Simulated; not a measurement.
⁴¹K NMR of the central transition in K2CaC2O6

Cell: an entry of the Crystallography Open Database (COD), its atoms then relaxed with PBE in this cell.

Space group R-3m:H (No. 166); a = 5.3800, c = 18.1200 Å, γ = 120.00°.

```csv
site,Wyckoff,site symmetry,x,y,z
K,6c,3m,0.0000,0.0000,0.2091
Ca,3a,-3m,0.0000,0.0000,0.0000
C,6c,3m,0.0000,0.0000,0.5878
O,18h,.m,0.1390,0.8610,0.5872
```

One atom of each set is listed; the run and its k-mesh use a cell of 11 atoms with edges of 6.79, 6.79, 6.79 Å.

Level of theory: DFT, r2SCAN, plane waves and PAW, scalar-relativistic, 500 eV cutoff, Γ-centred 5×5×5 k-points, Fermi–Dirac smearing 0.02 eV.

⁴¹K has I = 3/2 and Q = 73.40 mb (Pyykkö 2018); at 35.2 T its Larmor frequency is ν₀ = 38.4 MHz. Only the quadrupole interaction is simulated: positions count from each site's isotropic chemical shift, and J coupling is left out, as are shift anisotropy and dipolar coupling, which fast spinning averages.

Q: Simulate the second-order pattern (fast magic-angle spinning, Gaussian broadening 0.6 kHz) of site K (9 O at 2.82–2.97 Å).

A: The calculation gives C_Q = 4.05 MHz and η = 0.00, so ν_Q = 2.03 MHz and the centre of gravity lies at -278 ppm (-10.7 kHz).

offset (kHz), height and a bar:
```
   -27.61          0 
   -26.52          4 #
   -25.43          6 ##
   -24.34          6 ##
   -23.25          7 ##
   -22.16          7 ##
   -21.07          7 ##
   -19.98          7 ##
   -18.90          8 ##
   -17.81          8 ##
   -16.72         83 #########################
   -15.63         73 ######################
   -14.54         54 ################
   -13.45         48 ##############
   -12.36         44 #############
   -11.27         44 #############
   -10.18         43 #############
    -9.09         45 ##############
    -8.00         48 ##############
    -6.91         54 ################
    -5.82         65 ###################
    -4.73        100 ##############################
    -3.64         89 ###########################
    -2.55          0
```

An axis of threefold or higher order runs through K, so V_zz lies along it and η is zero.

The largest force is 0.5 eV/Å, so the atoms aren't at the calculated equilibrium and relaxing them would move these values.

Hardware: 1 thread of Intel Xeon Platinum 8375C CPU @ 2.90GHz (Ice Lake) (x86_64; 4 cores open to the job, memory cap 2.5 GiB, no GPU), a shared host with a load of 0.1 a core. Wall time 18 s, CPU time 19 s, peak memory 1.1 GiB.
